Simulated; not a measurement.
This log comes from an electronic-structure code, run on AlBAs2, ordered on the zincblende lattice (R3m) with 8 atoms a cell. It starts from a guessed cell.

Starting structure:
```
CELL_PARAMETERS angstrom
1.78245 1.02910 11.64293
-1.78245 1.02910 11.64293
0.00000 -2.05820 11.64293
ATOMIC_POSITIONS crystal
B 0.00000 0.00000 0.00000
B 0.25000 0.25000 0.25000
Al 0.50000 0.50000 0.50000
Al 0.75000 0.75000 0.75000
As 0.31250 0.31250 0.31250
As 0.56250 0.56250 0.56250
As 0.81250 0.81250 0.81250
As 0.06250 0.06250 0.06250
```

Main lines of the log:
```
Pseudopotential: B, paw, valence charge 3, recommended cutoff 420 eV
Pseudopotential: Al, paw, valence charge 3, recommended cutoff 420 eV
Pseudopotential: As, paw, valence charge 15, recommended cutoff 420 eV
Crystal: 8 atoms, lattice volume = 128.141 Å³
Basis set: ecut = 420 eV, 2469 PW (Γ), FFT grids on a1−a3, a2−a3, a3
Bands: 44, of which v1, the nominal top of the filled ones, is band 36 counted from 1 (35 counted from 0)
Symmetry: 6 space group operations
Space group: R3m (ITA 160)
k-points: 65 of 512 (time reversal used)
preconditioner: auto → Resta (q_TF=auto, 2.478 Å⁻¹)  ε∞=4.7  [insulator: Δε(μ)=0.834 eV  σ=0.020 eV  ℏωp=18.6 eV]
relax step 1: F+E_penalty+E_count = -20808.99273420 eV  max|allowed force component| = 4.399e0 eV/Å  Δτ_max = 0.0000 Å  P = +22.129 GPa  Ω = 128.141 Å³
relax step 2: F+E_penalty+E_count = -20811.12535091 eV  max|allowed force component| = 1.739e0 eV/Å  Δτ_max = 0.1998 Å  P = +7.664 GPa  Ω = 139.071 Å³
relax step 3: F+E_penalty+E_count = -20811.62575614 eV  max|allowed force component| = 6.179e-1 eV/Å  Δτ_max = 0.1754 Å  P = +1.268 GPa  Ω = 145.649 Å³
relax step 4: F+E_penalty+E_count = -20811.67064757 eV  max|allowed force component| = 2.382e-1 eV/Å  Δτ_max = 0.0441 Å  P = +0.269 GPa  Ω = 148.037 Å³
relax step 5: F+E_penalty+E_count = -20811.67631444 eV  max|allowed force component| = 9.185e-2 eV/Å  Δτ_max = 0.0097 Å  P = +0.109 GPa  Ω = 148.173 Å³
relax step 6: F+E_penalty+E_count = -20811.67726782 eV  max|allowed force component| = 5.441e-3 eV/Å  Δτ_max = 0.0045 Å  P = +0.003 GPa  Ω = 148.335 Å³
relax step 7: F+E_penalty+E_count = -20811.67727187 eV  max|allowed force component| = 1.135e-3 eV/Å  Δτ_max = 0.0005 Å  P = -0.001 GPa  Ω = 148.340 Å³
relax step 8: F+E_penalty+E_count = -20811.69224739 eV  max|allowed force component| = 2.121e-3 eV/Å  Δτ_max = 0.0000 Å  P = +0.125 GPa  Ω = 148.340 Å³  (SCF on a basis re-selected at this cell)
relax step 9: F+E_penalty+E_count = -20811.69225757 eV  max|allowed force component| = 2.925e-3 eV/Å  Δτ_max = 0.0006 Å  P = -0.009 GPa  Ω = 148.567 Å³
relax step 10: F+E_penalty+E_count = -20811.69233697 eV  max|allowed force component| = 2.946e-3 eV/Å  Δτ_max = 0.0000 Å  P = -0.009 GPa  Ω = 148.567 Å³  (SCF on a basis re-selected at this cell)
SCF converged after 6 iterations
Free energy (F): -20811.692337 eV
Fermi energy:    8.660493 eV
--- Per-component energies (eV) ---
  E_band       = -1003.565030
  E_kinetic    = 548.675655
  E_local      = -8196.093436
  E_nonlocal   = -2635.259963
  E_hartree    = 4408.584527
  E_xc         = -457.977766
  E_vxc        = -448.051757
  E_paw        = -8436.108175
  E_vpaw       = 909.995314
  E_ewald      = -6043.513203
--- Forces (eV/Å), atoms counted from 1 ---
  atom   1  B       0.00000      0.00000      0.00153
  atom   2  B       0.00000      0.00000    -0.00010
  atom   3  Al      0.00000      0.00000    -0.00232
  atom   4  Al      0.00000      0.00000    -0.00174
  atom   5  As      0.00000      0.00000    -0.00173
  atom   6  As      0.00000      0.00000    -0.00125
  atom   7  As      0.00000      0.00000      0.00295
  atom   8  As      0.00000      0.00000      0.00266
--- Stress (GPa, compression-positive) ---
       -0.012093       0.000000       0.000000
        0.000000      -0.012093       0.000000
        0.000000       0.000000      -0.003729
  P = ⅓ Tr σ = -0.0093 GPa (-0.093 kbar)
--- Relaxed structure (8 steps of the walk, 8 accepted, 2 SCFs on fresh bases) ---
  F+E_penalty+E_count = -20811.69233697 eV   max|allowed force component| = 2.946e-3 eV/Å
  cell:  # Å, volume = 148.5671 Å³
    - [1.858230, 1.072849, 12.420336]
    - [-1.858230, 1.072849, 12.420336]
    - [0.000000, -2.145699, 12.420336]
  atoms:
    - { symbol: B, position: [0.995986, -0.004014, -0.004014] }
    - { symbol: B, position: [0.256109, 0.256109, 0.256109] }
    - { symbol: Al, position: [0.505124, 0.505124, 0.505124] }
    - { symbol: Al, position: [0.745658, 0.745658, 0.745658] }
    - { symbol: As, position: [0.311899, 0.311899, 0.311899] }
    - { symbol: As, position: [0.571871, 0.571871, 0.571871] }
    - { symbol: As, position: [0.811336, 0.811336, 0.811336] }
    - { symbol: As, position: [0.052018, 0.052018, 0.052018] }
```

Question: Write the input file that gave this output.

Answer:
```yaml
crystal:
  # lattice and atoms as above
kpoints:
  mp_grid: { grid: [8, 8, 8] }
hamiltonian:
  xc: pbe
scf:
  occupations: { method: fermi_dirac, width: 0.02 }
relax:
  f_tol: 0.005
  cell: {}
```
The relax steps with a changing cell volume need the relax block with cell. The lines shown narrow the functional down without fixing it; this is the one that was run. Not every key shows in the log; this is the file that was used.

Command: `dft run input.yaml --threads 4 --pin off --max-ram 6451MiB --backend cpu --events-out ev --progress --plain --runs-dir out`.

Question: It ran on 4 threads of Intel(R) Xeon(R) Processor @ 2.50GHz (Skylake/Cascade Lake) (shared host), load about 0.9 per core. About how long did it take, and how much host memory at the peak?

Answer: About 3.1 min, with a peak of 0.68 GiB.

Simulation only: spin-unpolarised, and no claim that this is the phase found in nature.
